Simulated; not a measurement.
## Al started on a Ga site in zincblende GaP, 64 atoms, charge +1

All numbers come from an electronic-structure code (PAW, plane waves, no spin–orbit coupling) at the single k point (¼, ¼, ¼) without its symmetry partners. The atoms were relaxed with PBEsol in a fixed cell; other functionals are single points on those atoms unless said otherwise. The valence top and gap of the host come from its small cell on a dense mesh, with the band extrema sought between the mesh points, lined up by the mean potential, PBEsol gap 1.45 eV, r²SCAN gap 1.83 eV. The charge correction uses an assumed dielectric constant of 11.1.

Cell: a = 10.877 Å, b = 10.877 Å, c = 10.877 Å, α = 90.00°, β = 90.00°, γ = 90.00°.

Nearest atoms after relaxation, from the placed atom (for vacancies from the middle of the vacant sites): P at 2.36 Å, P at 2.36 Å, P at 2.36 Å, P at 2.37 Å.

Chemical potentials μ are those of reference phases of the elements at zero temperature by the same functional (the usual solids, diamond for C, grey Sn, and the molecules H2, N2, O2, F2, Cl2, Br2 and S8).

| functional | E(defect) − E(host) − Σ nμ + q·E_VBM (eV) | monopole (eV) | alignment (eV) | formation energy at E_F = VBM (eV) | moment (μB) | wall time, shared host |
| --- | --- | --- | --- | --- | --- | --- |
| PBEsol | -0.03 | 0.17 | -0.10 | 0.04 | 0.7 | 5.8 s on NVIDIA GB200 (relaxation) |

Task: Estimate the formation energy and moment that r²SCAN gives on these atoms.

Result: -0.07 eV at E_F = VBM (-0.14 eV before the monopole term 0.17 eV and the alignment -0.10 eV), moment 0.9 μB.

Task: How does the monopole term follow by hand for this cubic cell?

Result: q²·α·e²/(4πε₀)/(2εL) with the Madelung constant α = 2.837 and e²/4πε₀ = 14.40 eV·Å: 1 × 2.837 × 14.40 / (2 × 11.1 × 10.877) = 0.17 eV.

r²SCAN one-electron levels near the gap (the ten most localised at most), from the host's valence top, not corrected for the charge's images:

| level (eV) | spin | filling | atoms sharing it | element of the atom with most weight |
| --- | --- | --- | --- | --- |
| -0.24 | up | 0.99 | 51.4 | spread |
| -0.22 | up | 0.97 | 51.6 | spread |
| -0.21 | down | 0.86 | 51.6 | spread |
| -0.17 | down | 0.17 | 51.5 | spread |

The charge may sit partly in a band of the host, at the cell's one k point and not at the band edge; then the formation energy is too high and the charge correction doesn't apply as it stands.

All elements are taken at their own reference at once; growth conditions shift these energies, within the limits that competing phases set.

One k point and a cell of this size can leave errors of several tenths of an eV in such numbers.
